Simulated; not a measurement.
# PbAu2, a known structure type with other elements, at an estimated volume

```
Pb Au
1.0
     0.00000    3.47768    3.47768
     3.47768    0.00000    3.47768
     3.47768    3.47768    0.00000
Pb Au
1 2
Direct
  0.00000 0.00000 0.00000
  0.25000 0.25000 0.25000
  0.75000 0.75000 0.75000
```

The numbers come from plane-wave PAW DFT: PBE, no spin polarisation, 420 eV, 6×6×6 Γ-centred k points, methfessel-paxton occupations (width 0.0234 eV). Nothing was relaxed.

(1) Give the Bader charges.

(2) What is the formation energy?

(3) What do density and ELF say about some of the short contacts?

(4) Is the cell too large or too small?

(5) What happens at the Fermi level?

Origin: a known structure type with other elements, at an estimated volume, so it need not be a known compound.

## Answers

(1) Bader charges in e: Pb +0.72, Au -0.36. In the mean Pb gives up most and Au takes most.

(2) 0.21 eV an atom against the elements' usual phases (free molecules for gases, crystals otherwise, with no correction for O₂ or N₂), so at this geometry it isn't bound against them. Relaxing would lower it.

(3) Pb–Au at 3.01 Å: least valence density 0.23 e/Å³ and ELF 0.23 there. Au–Au at 3.48 Å: least valence density 0.12 e/Å³ and ELF 0.14 there. These are pseudo-fields; inside the PAW spheres they differ from the all-electron ones.

(4) The pressure is -2.6 GPa (compression positive), so with the atoms held at these fractions the cell would first shrink.

(5) It is a metal, with about 1.2 states/eV a cell as the mean within 0.25 eV of the Fermi level, mostly Pb p (49 %), Au s (27 %) and Au d (13 %).

Timing: the run behind this (3 atoms in its input) took 14 s of wall time on one thread (processor not recorded). The program was a development build.
